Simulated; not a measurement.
A single layer of CrF₂ after relaxation (a trial structure of the 1H type):

```
CELL_PARAMETERS angstrom
2.79340 0.00000 0.00000
-1.39670 2.41915 0.00000
0.00000 0.00000 32.00000
ATOMIC_POSITIONS crystal
Cr 0.00000 0.00000 0.50000
F 0.33333 0.66667 0.54003
F 0.33333 0.66667 0.45997
```

Theory: DFT PBE+D3(BJ), scalar-relativistic, plane waves, PAW. Settings: cutoff 420 eV, Γ-centred mesh 18×18×1 on the computed 3-atom cell, Gaussian smearing of 0.10 eV; collinear spin from starting moments 1.87 0 0 μB. The sheet is isolated along c (Coulomb cut-off).

* Band gap on the sampled k points: none (metal)
* Work function: 5.52 eV
* Moment: 2.00 μB per cell
* Bader charges (e): Cr1 1.36, F2 -0.68, F3 -0.68

The cell holds one magnetic atom, so it can only be ferromagnetic; an antiferromagnetic order may lie lower. Semilocal functionals without U can misjudge the magnetic state of such a slab.

The PBE+D3(BJ) single point behind this (3 atoms in its input) needed 1.8 min on 2 threads (processor not recorded). The program was a development build.
